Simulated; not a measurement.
# LaMg (CsCl type): zero-pressure volume and bulk modulus with r²SCAN + D3(BJ)-ATM

What volume and stiffness does r²SCAN + D3(BJ)-ATM give for LaMg (CsCl type)?

Program: an electronic-structure code. Level of theory: DFT r²SCAN + D3(BJ)-ATM, scalar-relativistic, plane waves, PAW. These are calculated values, not measurements.

## (1) Starting point

Symmetry: Pm-3m, No. 221, cubic system. Conventional cell: a = 3.965 Å, b = 3.965 Å, c = 3.965 Å, α = 90.00°, β = 90.00°, γ = 90.00°. La (site symmetry m-3m) is surrounded by 8 Mg at 3.43 Å. Mg (site symmetry m-3m) is surrounded by 8 La at 3.43 Å.

As a file:

```cif
data_structure
_symmetry_space_group_name_H-M 'P 1'
_symmetry_Int_Tables_number 1
_cell_length_a 3.9650
_cell_length_b 3.9650
_cell_length_c 3.9650
_cell_angle_alpha 90.000
_cell_angle_beta 90.000
_cell_angle_gamma 90.000
_cell_volume 62.33
loop_
_atom_site_label
_atom_site_type_symbol
_atom_site_fract_x
_atom_site_fract_y
_atom_site_fract_z
_atom_site_occupancy
La1 La 0.00000 0.00000 0.00000 1
Mg1 Mg 0.50000 0.50000 0.50000 1
```

An earlier run at PBE left this cell at 31.167 Å³/atom and 0.06 GPa (8×8×8 mesh), a metal on this mesh.

## (2) At the given cell

input.yaml

```yaml
crystal:
  lattice:
    - [3.9649987888, 0.0, 0.0]
    - [0.0, 3.9649987888, 0.0]
    - [0.0, 0.0, 3.9649987888]
  atoms:
    - { symbol: La, position: [0.0, 0.0, 0.0] }
    - { symbol: Mg, position: [0.5, 0.5, 0.5] }
basis:
  ecutwfc: 500
  ecutrho_ratio: 4
kpoints:
  mp_grid: { grid: [8, 8, 8] }
hamiltonian:
  xc: r2scan
  dispersion: d3bjatm
scf:
  occupations: { method: gaussian, width: 0.05 }
output:
  forces: true
  stress: true
  eigenvalues: true
```

The run is started by

```
$ dft run input.yaml --threads 4 --pin off --max-ram 6144MiB --backend cpu --events-out ev --progress --plain --runs-dir out
```

The program printed (excerpt; [...] marks lines left out):

```text
Warning: RAYON_NUM_THREADS=4 ignored (pool sized by the plan → 4); use --threads N
[...]
Pseudopotentials: kind: paw
Pseudopotential: La, paw, valence charge 11, recommended cutoff 500 eV (meta_gga), La.paw
Pseudopotential: Mg, paw, valence charge 10, recommended cutoff 500 eV (meta_gga), Mg.paw
Functional definition: r2SCAN
[...]
Crystal: 2 atoms, lattice volume = 62.335 Å³
Basis set: ecut = 500 eV, 1575 PW (Γ), exchange–correlation on 120×120×120 points (64 copies of the dense FFT grid, shifted against one another)
Bands: 15, of which v1, the nominal top of the filled ones, is band 11 counted from 1 (10 counted from 0)
Symmetry: 48 space group operations
Space group: Pm-3m (ITA 221), of the structure as read, at distance tolerance 4.0e-5 Å
k-points: 35 of 512
[...]
SCF iter   1: F=—  HF=-8191.548293 eV  |F-HF|=—  |Δ(HF+E_count)|=         —  Δρ=7.11e-3  dr2=3.25e-2  dr2_τ=2.02e-3  ethr=1.77e-3  ⟨swp⟩=4.1  Hψ=2336  notcnv=0
[...]
SCF iter   8: F=-8191.599146 eV  HF=-8191.599146 eV  |F-HF|=9.68e-10  |Δ(HF+E_count)|=   2.06e-9  Δρ=1.59e-6  dr2=3.12e-9  dr2_τ=8.97e-11  ethr=4.76e-10  ⟨swp⟩=6.9  Hψ=2489  notcnv=0
[...]
SCF converged after 8 iterations
Free energy (F): -8191.599146 eV
[...]
E sigma→0 (E₀):  -8191.596802 eV
Entropy (-TS):   -0.004688 eV (-2.344 meV/atom)
Fermi energy:    8.503150 eV
[...]
--- Forces (eV/Å), atoms counted from 1 ---
  atom   1  La    -0.00000000     0.00000000    -0.00000000
  atom   2  Mg     0.00000000     0.00000000    -0.00000000
[...]
--- Stress (GPa, compression-positive) ---
       -0.276158      -0.000000       0.000000
        0.000000      -0.276158       0.000000
        0.000000       0.000000      -0.276158
  P = ⅓ Tr σ = -0.2762 GPa (-2.762 kbar)
--- Band table (eV; the first three rows and the last of 35) ---
  k-point 0: bands = ["-69.9380", "-35.0379", "-35.0379", "-35.0379", "-25.5609", "-8.6141", "-8.6141", "-8.6141", "3.4453", "7.9789", "7.9789", "10.4398", "10.4398", "10.4398", "10.5436"]
[...]
```

It took 1.9 s on 4 threads of Arm Neoverse V1, shared host; peak memory 0.48 GiB.

Result: volume 31.167 Å³/atom, pressure -0.28 GPa, no gap.

## (3) Stepping to 31.043 Å³/atom

Changes to input.yaml since step 2:

```diff
@@ -2,5 +2,5 @@
   lattice:
-    - [3.9649987888, 0.0, 0.0]
-    - [0.0, 3.9649987888, 0.0]
-    - [0.0, 0.0, 3.9649987888]
+    - [3.9597050592, 0.0, 0.0]
+    - [0.0, 3.9597050592, 0.0]
+    - [0.0, 0.0, 3.9597050592]
   atoms:
```

The run is started by

```
$ dft run input.yaml --threads 4 --pin off --max-ram 6144MiB --backend cpu --events-out ev --progress --plain --runs-dir out
```

The program printed (excerpt; [...] marks lines left out):

```text
Warning: RAYON_NUM_THREADS=4 ignored (pool sized by the plan → 4); use --threads N
[...]
[... 4 set-up lines as earlier in the session ...]
[...]
Crystal: 2 atoms, lattice volume = 62.085 Å³
Basis set: ecut = 500 eV, 1575 PW (Γ), exchange–correlation on 120×120×120 points (64 copies of the dense FFT grid, shifted against one another)
Bands: 15, of which v1, the nominal top of the filled ones, is band 11 counted from 1 (10 counted from 0)
[... 2 set-up lines as earlier in the session ...]
k-points: 35 of 512
[...]
SCF iter   1: F=—  HF=-8191.548001 eV  |F-HF|=—  |Δ(HF+E_count)|=         —  Δρ=7.13e-3  dr2=3.24e-2  dr2_τ=2.06e-3  ethr=1.77e-3  ⟨swp⟩=4.1  Hψ=2347  notcnv=0
[...]
SCF iter   7: F=-8191.599470 eV  HF=-8191.599470 eV  |F-HF|=7.22e-9  |Δ(HF+E_count)|=   5.05e-7  Δρ=7.71e-6  dr2=5.90e-8  dr2_τ=3.50e-10  ethr=4.76e-10  ⟨swp⟩=6.0  Hψ=2893  notcnv=0
[...]
SCF converged after 7 iterations
Free energy (F): -8191.599470 eV
[...]
E sigma→0 (E₀):  -8191.597196 eV
Entropy (-TS):   -0.004547 eV (-2.274 meV/atom)
Fermi energy:    8.544940 eV
[...]
--- Forces (eV/Å), atoms counted from 1 ---
  atom   1  La    -0.00000000     0.00000000    -0.00000000
  atom   2  Mg     0.00000000    -0.00000000    -0.00000000
[...]
--- Stress (GPa, compression-positive) ---
       -0.141424      -0.000000       0.000000
        0.000000      -0.141424       0.000000
        0.000000       0.000000      -0.141424
  P = ⅓ Tr σ = -0.1414 GPa (-1.414 kbar)
--- Band table (eV; the first three rows and the last of 35) ---
  k-point 0: bands = ["-69.8906", "-34.9906", "-34.9906", "-34.9906", "-25.5090", "-8.5611", "-8.5611", "-8.5611", "3.4809", "8.0148", "8.0148", "10.4920", "10.4920", "10.4920", "10.5962"]
[...]
```

It took 1.8 s on 4 threads of Arm Neoverse V1, shared host; peak memory 0.48 GiB.

Read off: volume 31.043 Å³/atom, pressure -0.14 GPa, a metal on this mesh.

## (4) Stepping to 30.915 Å³/atom

Changes to input.yaml since step 3:

```diff
@@ -2,5 +2,5 @@
   lattice:
-    - [3.9597050592, 0.0, 0.0]
-    - [0.0, 3.9597050592, 0.0]
-    - [0.0, 0.0, 3.9597050592]
+    - [3.9542566565, 0.0, 0.0]
+    - [0.0, 3.9542566565, 0.0]
+    - [0.0, 0.0, 3.9542566565]
   atoms:
```

The run is started by

```
$ dft run input.yaml --threads 4 --pin off --max-ram 6144MiB --backend cpu --events-out ev --progress --plain --runs-dir out
```

The program printed (excerpt; [...] marks lines left out):

```text
Warning: RAYON_NUM_THREADS=4 ignored (pool sized by the plan → 4); use --threads N
[...]
[... 4 set-up lines as earlier in the session ...]
[...]
Crystal: 2 atoms, lattice volume = 61.829 Å³
Basis set: ecut = 500 eV, 1551 PW (Γ), exchange–correlation on 120×120×120 points (64 copies of the dense FFT grid, shifted against one another)
Bands: 15, of which v1, the nominal top of the filled ones, is band 11 counted from 1 (10 counted from 0)
[... 2 set-up lines as earlier in the session ...]
k-points: 35 of 512
[...]
SCF iter   1: F=—  HF=-8191.547394 eV  |F-HF|=—  |Δ(HF+E_count)|=         —  Δρ=7.14e-3  dr2=3.23e-2  dr2_τ=2.09e-3  ethr=1.77e-3  ⟨swp⟩=4.1  Hψ=2345  notcnv=0
[...]
SCF iter   7: F=-8191.599587 eV  HF=-8191.599587 eV  |F-HF|=8.61e-9  |Δ(HF+E_count)|=   5.95e-7  Δρ=7.93e-6  dr2=6.86e-8  dr2_τ=4.85e-10  ethr=4.76e-10  ⟨swp⟩=5.9  Hψ=2922  notcnv=0
[...]
SCF converged after 7 iterations
Free energy (F): -8191.599587 eV
[...]
E sigma→0 (E₀):  -8191.597387 eV
Entropy (-TS):   -0.004400 eV (-2.200 meV/atom)
Fermi energy:    8.588186 eV
[...]
--- Forces (eV/Å), atoms counted from 1 ---
  atom   1  La     0.00000000    -0.00000000     0.00000000
  atom   2  Mg     0.00000000     0.00000000     0.00000000
[...]
--- Stress (GPa, compression-positive) ---
       -0.000557      -0.000000      -0.000000
       -0.000000      -0.000557       0.000000
        0.000000       0.000000      -0.000557
  P = ⅓ Tr σ = -0.0006 GPa (-0.006 kbar)
--- Band table (eV; the first three rows and the last of 35) ---
  k-point 0: bands = ["-69.8413", "-34.9413", "-34.9413", "-34.9413", "-25.4553", "-8.5064", "-8.5064", "-8.5064", "3.5177", "8.0519", "8.0519", "10.5459", "10.5459", "10.5459", "10.6506"]
[...]
```

It took 1.9 s on 4 threads of Arm Neoverse V1, shared host; peak memory 0.48 GiB.

In short: volume 30.915 Å³/atom, pressure 0.00 GPa, no gap.

## (5) Volume × 0.98 of the new zero

Changes to input.yaml since step 4:

```diff
@@ -2,5 +2,5 @@
   lattice:
-    - [3.9542566565, 0.0, 0.0]
-    - [0.0, 3.9542566565, 0.0]
-    - [0.0, 0.0, 3.9542566565]
+    - [3.9277172216, 0.0, 0.0]
+    - [0.0, 3.9277172216, 0.0]
+    - [0.0, 0.0, 3.9277172216]
   atoms:
```

The run is started by

```
$ dft run input.yaml --threads 4 --pin off --max-ram 6144MiB --backend cpu --events-out ev --progress --plain --runs-dir out
```

The program printed (excerpt; [...] marks lines left out):

```text
Warning: RAYON_NUM_THREADS=4 ignored (pool sized by the plan → 4); use --threads N
[...]
[... 4 set-up lines as earlier in the session ...]
[...]
Crystal: 2 atoms, lattice volume = 60.593 Å³
Basis set: ecut = 500 eV, 1551 PW (Γ), exchange–correlation on 120×120×120 points (64 copies of the dense FFT grid, shifted against one another)
Bands: 15, of which v1, the nominal top of the filled ones, is band 11 counted from 1 (10 counted from 0)
[... 1 set-up line as earlier in the session ...]
Space group: Pm-3m (ITA 221), of the structure as read, at distance tolerance 3.9e-5 Å
k-points: 35 of 512
[...]
the search or the solves at the SCF's close seem to have found levels that the self-consistency loop had missed (the run counts 2). By its estimate they hold under 1e-12 electrons; where the run keeps them, the occupations were computed again with them
[...]
SCF converged after 8 iterations
Free energy (F): -8191.596854 eV
[...]
E sigma→0 (E₀):  -8191.595007 eV
Entropy (-TS):   -0.003694 eV (-1.847 meV/atom)
Fermi energy:    8.802036 eV
[...]
--- Forces (eV/Å), atoms counted from 1 ---
  atom   1  La    -0.00000000     0.00000000     0.00000000
  atom   2  Mg     0.00000000    -0.00000000     0.00000000
[...]
--- Stress (GPa, compression-positive) ---
        0.720716       0.000000       0.000000
       -0.000000       0.720716       0.000000
        0.000000       0.000000       0.720716
  P = ⅓ Tr σ = 0.7207 GPa (7.207 kbar)
--- Band table (eV; the first three rows and the last of 35) ---
  k-point 0: bands = ["-69.5965", "-34.6970", "-34.6970", "-34.6970", "-25.1919", "-8.2374", "-8.2374", "-8.2374", "3.7012", "8.2350", "8.2350", "10.8115", "10.8115", "10.8115", "10.9180"]
[...]
```

It took 2.1 s on 4 threads of Arm Neoverse V1, shared host; peak memory 0.48 GiB.

Read off: volume 30.296 Å³/atom, pressure 0.72 GPa, a metal on this mesh.

## (6) Volume × 1.02 of the new zero

Changes to input.yaml since step 5:

```diff
@@ -2,5 +2,5 @@
   lattice:
-    - [3.9277172216, 0.0, 0.0]
-    - [0.0, 3.9277172216, 0.0]
-    - [0.0, 0.0, 3.9277172216]
+    - [3.9804445499, 0.0, 0.0]
+    - [0.0, 3.9804445499, 0.0]
+    - [0.0, 0.0, 3.9804445499]
   atoms:
```

The run is started by

```
$ dft run input.yaml --threads 4 --pin off --max-ram 6144MiB --backend cpu --events-out ev --progress --plain --runs-dir out
```

The program printed (excerpt; [...] marks lines left out):

```text
Warning: RAYON_NUM_THREADS=4 ignored (pool sized by the plan → 4); use --threads N
[...]
[... 4 set-up lines as earlier in the session ...]
[...]
Crystal: 2 atoms, lattice volume = 63.066 Å³
Basis set: ecut = 500 eV, 1575 PW (Γ), exchange–correlation on 120×120×120 points (64 copies of the dense FFT grid, shifted against one another)
Bands: 15, of which v1, the nominal top of the filled ones, is band 11 counted from 1 (10 counted from 0)
[... 2 set-up lines as earlier in the session ...]
k-points: 35 of 512
[...]
SCF iter   1: F=—  HF=-8191.548010 eV  |F-HF|=—  |Δ(HF+E_count)|=         —  Δρ=7.09e-3  dr2=3.28e-2  dr2_τ=1.93e-3  ethr=1.77e-3  ⟨swp⟩=4.0  Hψ=2350  notcnv=0
[...]
SCF iter   8: F=-8191.597009 eV  HF=-8191.597009 eV  |F-HF|=1.45e-9  |Δ(HF+E_count)|=   3.23e-9  Δρ=3.41e-6  dr2=1.52e-8  dr2_τ=1.01e-10  ethr=4.76e-10  ⟨swp⟩=7.0  Hψ=2491  notcnv=0
[...]
SCF converged after 8 iterations
Free energy (F): -8191.597009 eV
[...]
E sigma→0 (E₀):  -8191.594466 eV
Entropy (-TS):   -0.005087 eV (-2.544 meV/atom)
Fermi energy:    8.382336 eV
[...]
--- Forces (eV/Å), atoms counted from 1 ---
  atom   1  La    -0.00000000     0.00000000     0.00000000
  atom   2  Mg     0.00000000    -0.00000000    -0.00000000
[...]
--- Stress (GPa, compression-positive) ---
       -0.656197       0.000000      -0.000000
        0.000000      -0.656197       0.000000
        0.000000       0.000000      -0.656197
  P = ⅓ Tr σ = -0.6562 GPa (-6.562 kbar)
--- Band table (eV; the first three rows and the last of 35) ---
  k-point 0: bands = ["-70.0762", "-35.1758", "-35.1758", "-35.1758", "-25.7115", "-8.7675", "-8.7675", "-8.7675", "3.3429", "7.8750", "7.8750", "10.2887", "10.2887", "10.2887", "10.3911"]
[...]
```

Wall time 1.9 s (4 threads of Arm Neoverse V1, shared host); peak memory 0.48 GiB.

In short: volume 31.533 Å³/atom, pressure -0.66 GPa, metallic.

## (7) Volume × 0.96 of the new zero

Changes to input.yaml since step 6:

```diff
@@ -2,5 +2,5 @@
   lattice:
-    - [3.9804445499, 0.0, 0.0]
-    - [0.0, 3.9804445499, 0.0]
-    - [0.0, 0.0, 3.9804445499]
+    - [3.9008142045, 0.0, 0.0]
+    - [0.0, 3.9008142045, 0.0]
+    - [0.0, 0.0, 3.9008142045]
   atoms:
```

The run is started by

```
$ dft run input.yaml --threads 4 --pin off --max-ram 6144MiB --backend cpu --events-out ev --progress --plain --runs-dir out
```

The program printed (excerpt; [...] marks lines left out):

```text
Warning: RAYON_NUM_THREADS=4 ignored (pool sized by the plan → 4); use --threads N
[...]
[... 4 set-up lines as earlier in the session ...]
[...]
Crystal: 2 atoms, lattice volume = 59.356 Å³
Basis set: ecut = 500 eV, 1503 PW (Γ), exchange–correlation on 120×120×120 points (64 copies of the dense FFT grid, shifted against one another)
Bands: 15, of which v1, the nominal top of the filled ones, is band 11 counted from 1 (10 counted from 0)
[... 2 set-up lines as earlier in the session ...]
k-points: 35 of 512
[...]
SCF iter   1: F=—  HF=-8191.529489 eV  |F-HF|=—  |Δ(HF+E_count)|=         —  Δρ=7.25e-3  dr2=3.18e-2  dr2_τ=2.48e-3  ethr=1.77e-3  ⟨swp⟩=3.7  Hψ=2325  notcnv=0
[...]
SCF iter   7: F=-8191.588278 eV  HF=-8191.588278 eV  |F-HF|=3.90e-10  |Δ(HF+E_count)|=   2.31e-7  Δρ=3.93e-6  dr2=1.63e-8  dr2_τ=1.21e-10  ethr=4.76e-10  ⟨swp⟩=7.7  Hψ=2754  notcnv=0
[...]
SCF converged after 7 iterations
Free energy (F): -8191.588278 eV
[...]
E sigma→0 (E₀):  -8191.586742 eV
Entropy (-TS):   -0.003071 eV (-1.535 meV/atom)
Fermi energy:    9.024375 eV
[...]
--- Forces (eV/Å), atoms counted from 1 ---
  atom   1  La    -0.00000000     0.00000000    -0.00000000
  atom   2  Mg     0.00000000     0.00000000     0.00000000
[...]
--- Stress (GPa, compression-positive) ---
        1.515773      -0.000000       0.000000
       -0.000000       1.515773       0.000000
        0.000000       0.000000       1.515773
  P = ⅓ Tr σ = 1.5158 GPa (15.158 kbar)
--- Band table (eV; the first three rows and the last of 35) ---
  k-point 0: bands = ["-69.3430", "-34.4440", "-34.4440", "-34.4440", "-24.9208", "-7.9597", "-7.9597", "-7.9597", "3.8939", "8.4245", "8.4245", "11.0860", "11.0860", "11.0860", "11.1941"]
[...]
```

It took 1.8 s on 4 threads of Arm Neoverse V1, shared host; peak memory 0.47 GiB.

In short: volume 29.678 Å³/atom, pressure 1.52 GPa, metallic.

## (8) Volume × 1.04 of the new zero

Changes to input.yaml since step 7:

```diff
@@ -2,5 +2,5 @@
   lattice:
-    - [3.9008142045, 0.0, 0.0]
-    - [0.0, 3.9008142045, 0.0]
-    - [0.0, 0.0, 3.9008142045]
+    - [4.0062923167, 0.0, 0.0]
+    - [0.0, 4.0062923167, 0.0]
+    - [0.0, 0.0, 4.0062923167]
   atoms:
```

The run is started by

```
$ dft run input.yaml --threads 4 --pin off --max-ram 6144MiB --backend cpu --events-out ev --progress --plain --runs-dir out
```

The program printed (excerpt; [...] marks lines left out):

```text
Warning: RAYON_NUM_THREADS=4 ignored (pool sized by the plan → 4); use --threads N
[...]
[... 4 set-up lines as earlier in the session ...]
[...]
Crystal: 2 atoms, lattice volume = 64.303 Å³
Basis set: ecut = 500 eV, 1647 PW (Γ), exchange–correlation on 120×120×120 points (64 copies of the dense FFT grid, shifted against one another)
Bands: 15, of which v1, the nominal top of the filled ones, is band 11 counted from 1 (10 counted from 0)
[... 2 set-up lines as earlier in the session ...]
k-points: 35 of 512
[...]
SCF iter   1: F=—  HF=-8191.543687 eV  |F-HF|=—  |Δ(HF+E_count)|=         —  Δρ=7.03e-3  dr2=3.31e-2  dr2_τ=1.79e-3  ethr=1.77e-3  ⟨swp⟩=4.1  Hψ=2343  notcnv=0
[...]
SCF iter   8: F=-8191.589609 eV  HF=-8191.589609 eV  |F-HF|=2.36e-9  |Δ(HF+E_count)|=   5.45e-9  Δρ=4.45e-6  dr2=2.65e-8  dr2_τ=1.36e-10  ethr=4.76e-10  ⟨swp⟩=6.9  Hψ=2575  notcnv=0
[...]
SCF converged after 8 iterations
Free energy (F): -8191.589609 eV
[...]
E sigma→0 (E₀):  -8191.586774 eV
Entropy (-TS):   -0.005670 eV (-2.835 meV/atom)
Fermi energy:    8.184078 eV
[...]
--- Forces (eV/Å), atoms counted from 1 ---
  atom   1  La     0.00000000     0.00000000     0.00000000
  atom   2  Mg     0.00000000    -0.00000000     0.00000000
[...]
--- Stress (GPa, compression-positive) ---
       -1.253663      -0.000000       0.000000
       -0.000000      -1.253663       0.000000
        0.000000       0.000000      -1.253663
  P = ⅓ Tr σ = -1.2537 GPa (-12.537 kbar)
--- Band table (eV; the first three rows and the last of 35) ---
  k-point 0: bands = ["-70.3029", "-35.4021", "-35.4021", "-35.4021", "-25.9608", "-9.0209", "-9.0209", "-9.0209", "3.1761", "7.7039", "7.7039", "10.0394", "10.0394", "10.0394", "10.1394"]
[...]
```

Run time: 1.9 s. Hardware: 4 threads of Arm Neoverse V1, shared host; peak memory 0.48 GiB.

In short: volume 32.151 Å³/atom, pressure -1.25 GPa, no gap.

## (9) Energy and pressure against volume

Energies have the smearing extrapolated to zero and count from the lowest point.

```tsv
volume (Å³/atom)	energy (meV/atom)	pressure (GPa)
29.678	5.32	1.52
30.296	1.19	0.72
30.915	0.00	0.00
31.533	1.46	-0.66
32.151	5.31	-1.25
```

volume (Å³/atom), energy (meV/atom) and a bar:
```
    29.68        5.3 ##############################
    30.30        1.2 #######
    30.91        0.0 
    31.53        1.5 ########
    32.15        5.3 ##############################
```

## (10) Results

| quantity | value |
| --- | --- |
| V0 | 30.872 Å³/atom |
| B0 | 34 GPa |
| gap on the mesh | none (metal) |
| dispersion energy | -142 meV/atom |
| time in all | 13 s |

r²SCAN + D3(BJ)-ATM puts the minimum at 30.87 Å³/atom, -0.9 % from the cell given, the zero-pressure cell of PBE, with a bulk modulus of 34 GPa.
